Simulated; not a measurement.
**RaS (CsCl type): a single-point run**

Wanted: a converged single-point run for RaS (CsCl type), and a check of what comes out. The structure is shown as the input types it.

Program: an electronic-structure code. Level of theory: Kohn-Sham DFT, with the functional, basis and potentials that each input names (as first typed). These are calculated values, not measurements.

2 further runs of the same task are left out: 2 that didn't finish.

## 1. Starting point

The structure is cubic, space group Pm-3m (No. 221). The conventional cell has a = 3.946 Å, b = 3.946 Å, c = 3.946 Å, α = 90.00°, β = 90.00°, γ = 90.00°. Ra (site symmetry m-3m) is surrounded by 8 S at 3.42 Å. Around S (site symmetry m-3m) lie 8 Ra at 3.42 Å.

As a file:

```
CELL_PARAMETERS angstrom
3.94609 0.00000 0.00000
0.00000 3.94609 0.00000
0.00000 0.00000 3.94609
ATOMIC_POSITIONS crystal
Ra 0.00000 0.00000 0.00000
S 0.50000 0.50000 0.50000
```

## 2. The run

Contents of input.yaml:

```yaml
crystal:
  lattice:
    - [3.9460871057, 0.0, 0.0]
    - [0.0, 3.9460871057, 0.0]
    - [0.0, 0.0, 3.9460871057]
  atoms:
    - { symbol: Ra, position: [0.0, 0.0, 0.0] }
    - { symbol: S, position: [0.5, 0.5, 0.5] }
basis:
  ecutwfc: 600
  ecutrho_ratio: 5
kpoints:
  mp_grid: { grid: [6, 6, 6] }
hamiltonian:
  xc: pbe
  hubbard: { sites: [{ species: Ra, l: p, u_eff: 40.0 }] }
scf:
  occupations: { method: gaussian, width: 0.05 }
  max_iter: 50
output:
  forces: true
  stress: true
```

Run with:

```bash
dft run input.yaml --threads 2 --pin off --max-ram 3072MiB --backend cpu --events-out ev --progress --plain --runs-dir out
```

Q: Will this input give a usable result? If not, why, and what should change?

This run ends as converged. Convergence says nothing about whether the input makes sense.

Look at the input: hamiltonian.hubbard.sites is [{species: Ra, l: p, u_eff: 40.0}]. The Hubbard parameter is far from any physical value.

To check: delete hamiltonian.hubbard.sites.

Time and hardware: of two timed runs behind this (inputs of 2 atoms), the shorter needed 1.7 s of wall time and the longer 2.3 s, on 2 threads of Arm Neoverse V1. Of these: PBE single point, 1.7 s. The hosts were shared, so the times are rough. The program was a development build.
